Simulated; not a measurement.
Relaxed sheet of GdP:

```xyz
2
Lattice="4.6068 0.0000 0.0000 -2.3034 3.9896 0.0000 0.0000 0.0000 28.0000" Properties=species:S:1:pos:R:3 pbc="T T F"
Gd    0.0000    2.6598   13.9997
P     2.3034    1.3299   14.0003
```

Computed with DFT PBE+U+D3(BJ), scalar-relativistic, plane waves, PAW. Settings: cutoff 420 eV, Γ-centred mesh 9×9×1 on the computed 2-atom cell, Gaussian smearing of 0.02 eV; U_eff Gd 6.00 eV on the f shells (Löwdin-orthogonalised atomic orbitals); collinear spin with starting moments 7.7 0.0 μB. The sheet is isolated along c (Coulomb cut-off).

Atoms relax at each strain; gaps are the least on the k mesh and, where one was run, the band path; stress is positive in compression. Unstrained, the thickness is 0.001 Å; its gap was read on the k mesh alone and doesn't compare with the rows, so it is left out.

Under strain along x (y held):

```json
{"strain (%)": "-2", "ΔE (meV/cell)": "9.2", "σxx (N/m)": "0.82", "σyy (N/m)": "0.80", "gap": "1.31 eV", "thickness (Å)": "0.002"}
{"strain (%)": "+2", "ΔE (meV/cell)": "9.4", "σxx (N/m)": "-0.81", "σyy (N/m)": "-0.73", "gap": "1.35 eV", "thickness (Å)": "0.003"}
{"strain (%)": "+5", "ΔE (meV/cell)": "?", "σxx (N/m)": "?", "σyy (N/m)": "?", "gap": "?", "thickness (Å)": "?"}
```

Q: Fill in the missing row.

A: ΔE (meV/cell): 56.8, σxx (N/m): -1.94, σyy (N/m): -1.63, gap: 1.37 eV, thickness (Å): 0.000.

The state reached may not be the lowest one. Spin-orbit coupling is left out, which matters for the bands of heavy elements. The sheet is a generated trial structure of the honeycomb type, which may not exist.

The stresses at ±2 % give C11 = 41 N/m along the strain and C12 = 38 N/m across it. The energy's curvature, (ΔE₊ + ΔE₋)/(ε²·A) with A = 18.38 Å², gives 41 N/m for C11.

Wall times with 2 atoms in the input, where recorded: PBE+U+D3(BJ) single point, 6.4 s; PBE+U+D3(BJ) cell relaxation, 45 s; PBE+U+D3(BJ) relaxation (3 runs), 70 to 78 s each. They ran on 4 threads of Arm Neoverse V2. Launch command: `dft run input.yaml --threads 4 --pin off --max-ram 10240MiB --backend cpu --events-out ev --progress --plain --runs-dir out`. This isn't a like-for-like benchmark. The hosts were shared with other jobs. The program was a development build.
